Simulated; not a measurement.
NiF2:

```
CELL_PARAMETERS angstrom
2.54107 1.55926 3.58698
2.54107 -1.55926 3.58698
5.08716 0.00000 0.00000
ATOMIC_POSITIONS crystal
Ni 0.00000 0.00000 0.00000
Ni 0.50000 0.50000 0.50000
F 0.14445 0.14445 0.54345
F 0.64445 0.64445 0.04345
F 0.35555 0.35555 0.95655
F 0.85555 0.85555 0.45655
```

The cell comes from a database or a generator and needn't be the stable form of this composition.

The cell isn't the ideal one: another cell of the same crystal, with 6 atoms.

Base run:

```yaml
Program: an electronic-structure code
Functional: r2SCAN
Potentials_or_basis: built-in PAW
Cutoff: 500 eV
Density_cutoff: 2000 eV
k_mesh: 7 × 7 × 5
Occupations: gaussian, width 0.05 eV
Spin: collinear spin, antiferromagnetic start
Starting_moments: "[1.0, -1.0, 0.0, 0.0, 0.0, 0.0] μB"
Hubbard_terms: Ni d U = 2 eV
```

Its results: band gap on the k mesh 4.28 eV; pressure 12.0 GPa; net moment 0.00 μB per cell; site moments Ni +1.70, -1.70; F -0.04, +0.04 μB; largest force 2.063 eV/Å.

The run is repeated on the same cell with these changes: functional from r2SCAN to PBE; cutoff from 500 eV to 420 eV; density cutoff from 2000 eV to 1680 eV; hubbard terms from Ni d U = 2 eV to none; hubbard projectors from ortho-atomic (the default) to none. What comes out?

Band gap on the k mesh 1.33 eV; pressure 17.4 GPa; net moment 0.00 μB per cell; site moments Ni +1.59, -1.59; F -0.06, +0.06 μB; largest force 1.849 eV/Å.

Several settings changed at once, so the effect can't be laid on one alone.

Caveats: odd divisions of the mesh miss points on the zone boundary, where band edges often lie, so the gap on the mesh can be too wide; forces of over 1 eV/Å show positions far from the minimum, so gaps and moduli don't describe the material at rest; the magnetic or orbital state may not be the lowest (some runs); the PAW data sets come from PBE, with cores solved anew for the run's functional, which leaves a small shift of forces and pressure (some runs); so large a pressure means that the cell lies far from this level's equilibrium, or that cutoff or potentials fall short (some runs).

A k mesh can miss the band edges.

Not every run made on this cell is shown here.

Wall-clock times with 6 atoms in the input: PBE single point, 15 s; r2SCAN+U single point, 81 s. They ran on 2 threads of Intel Xeon at 2.7 GHz. Launch command: `dft run input.yaml --threads 2 --pin off --max-ram 5632MiB --backend cpu --events-out ev --progress --plain --runs-dir out`. The times give a sense of scale, and aren't a controlled comparison. The hosts were shared, and the program was a development build.
